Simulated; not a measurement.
**BePt: convergence with k mesh**

The system is BePt.

```
Be Pt
1.0
     1.37572   -1.94631    0.00000
     1.37572    1.94631    0.00000
     0.00000    0.00000    3.90829
Be Pt
1 1
Direct
  0.97885 0.97925 0.99717
  0.52236 0.48471 0.49950
```

The cell was built by a generator and needn't be a form met in nature.

The cell isn't the ideal one: atoms moved at random, drawn with an rms of 0.05 Å.

* Program: an electronic-structure code
* Task: convergence study
* Functional: r2SCAN
* Potentials or basis: built-in PAW
* Cutoff: 500 eV (not typed: the program's choice for these potentials)
* k mesh: 4 × 4 × 2
* Occupations: gaussian, width 0.05 eV
* Spin: no spin polarisation

These are the settings of the first run; the series varies k mesh, with any setting tied to it.

Hardware: 2 threads of Intel(R) Xeon(R) 6975P-C (Granite Rapids) (shared host).

```csv
k mesh,"energy less the tightest run, at zero smearing (meV/atom)",pressure (GPa),largest force (eV/Å),SCF cycles,CPU time (s),peak memory (GiB)
4 × 4 × 2,-307.32,62.29,0.260,9,1.8,0.35
4 × 4 × 3,-131.34,67.57,0.256,7,2.2,0.36
6 × 6 × 3,3.17,70.44,0.236,7,2.9,0.38
7 × 7 × 4,14.75,69.20,0.220,7,5,0.4
8 × 8 × 5,18.62,70.42,0.220,7,5.8,0.43
10 × 10 × 6,5.79,69.75,0.213,6,11,0.49
13 × 13 × 8,2.62,69.92,0.211,6,22,0.62
16 × 16 × 9,-0.88,69.83,0.220,6,34,0.81
19 × 19 × 11,0.00,69.72,0.219,6,63,1.1
```

Against the tightest run, the energy stays within 1 meV/atom from 16 × 16 × 9 on; the largest force stays within 0.005 eV/Å from 16 × 16 × 9 on. Not settled before the last step: the pressure (to 0.1 GPa). Meshes of other sizes hit other points, so gaps and Fermi surfaces needn't settle smoothly. The tightest run that finished is the yardstick and may itself not be fully converged.

Caveat, for the tightest run too: the PAW data sets come from PBE, with cores solved anew for the run's functional, which leaves a small shift of forces and pressure. Spin-orbit coupling is left out, which matters for the levels of Pt.
